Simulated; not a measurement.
Theory: DFT PBE, scalar-relativistic, plane waves, PAW. All cells share a 420 eV cutoff and Γ-centred k meshes spaced about 0.3 Å⁻¹ or finer (0.25 for metals, 2π included). No spin polarisation.

All energies are static (0 K, no zero-point motion).

Compare these two cells of Cd₄Te₃O, each relaxed at this level.

A.

```cif
data_structure
_symmetry_space_group_name_H-M 'P-43m'
_symmetry_Int_Tables_number 215
_cell_length_a 6.2340
_cell_length_b 6.2340
_cell_length_c 6.2340
_cell_angle_alpha 90.000
_cell_angle_beta 90.000
_cell_angle_gamma 90.000
_cell_volume 242.27
loop_
_atom_site_label
_atom_site_type_symbol
_atom_site_symmetry_multiplicity
_atom_site_Wyckoff_symbol
_atom_site_fract_x
_atom_site_fract_y
_atom_site_fract_z
_atom_site_occupancy
Cd1 Cd 4 e 0.78672 0.78672 0.21328 1
Te1 Te 3 c 0.50000 0.00000 0.50000 1
O1 O 1 a 0.00000 0.00000 0.00000 1
```

B.

```cif
data_structure
_symmetry_space_group_name_H-M 'Pmm2'
_symmetry_Int_Tables_number 25
_cell_length_a 4.4341
_cell_length_b 9.0517
_cell_length_c 5.9965
_cell_angle_alpha 90.000
_cell_angle_beta 90.000
_cell_angle_gamma 90.000
_cell_volume 240.68
loop_
_atom_site_label
_atom_site_type_symbol
_atom_site_symmetry_multiplicity
_atom_site_Wyckoff_symbol
_atom_site_fract_x
_atom_site_fract_y
_atom_site_fract_z
_atom_site_occupancy
Cd1 Cd 2 g 0.00000 0.29597 0.95991 1
Cd2 Cd 1 c 0.50000 0.00000 0.47053 1
Cd3 Cd 1 d 0.50000 0.50000 0.58873 1
Te1 Te 2 h 0.50000 0.27464 0.25374 1
Te2 Te 1 a 0.00000 0.00000 0.76185 1
O1 O 1 b 0.00000 0.50000 0.75160 1
```

Task: Which is lower in energy, and by how much?

Result: B is lower, by 18 meV/atom. A has space group P-43m (No. 215), 30.3 Å³/atom and no gap on its mesh; B has space group Pmm2 (No. 25), 30.1 Å³/atom and no gap. Counting O or Te atoms around Cd (for each partner element, those within 1.25 times its shortest distance or 1.15 times the sum of covalent radii, where it is the nearest in units of that sum or under 1.3; a plus sign parts groups by distance over the sum of covalent radii; a slash parts the counts of unlike sites), A has Cd 4 and B has Cd 2+2/4. In A, Cd is surrounded by 1 O at 2.30 Å and 3 Te at 2.86 Å; Te has 4 Cd at 2.86 Å; O has 4 Cd at 2.30 Å. In B, around Cd on a site of symmetry m lie 1 O at 2.23 Å and 3 Te at 2.84–2.93 Å; Te on a site of symmetry m has 4 Cd at 2.81–2.86 Å; around O lie 2 Cd at 2.23 Å and 2 Cd at 2.42 Å; 3 more sites not described. Both come from trial cells of a structure search, whose lowest cell (I-42m, 30.0 Å³/atom) lies 29 meV/atom below the lower of the two.

These runs have no spin–orbit coupling, which can matter for Te. The zero gap of P-43m, Pmm2 may come from the functional, which often closes small gaps. Cells relaxed within their symmetry can be saddle points. Some types were kept out of the candidates beforehand, so the set may lack a known form.

Timing: 3 of the runs behind this (PBE cell relaxation; inputs of 8 atoms) took 4.1 to 14 min of wall time each, on one thread of Intel Xeon at 2.5 GHz (Skylake/Cascade Lake). Launch command: `dft run input.yaml --threads 1 --pin off --max-ram 2560MiB --backend cpu --events-out ev --progress --plain --runs-dir out`. The hosts were shared, so the times are rough. The program was a development build.
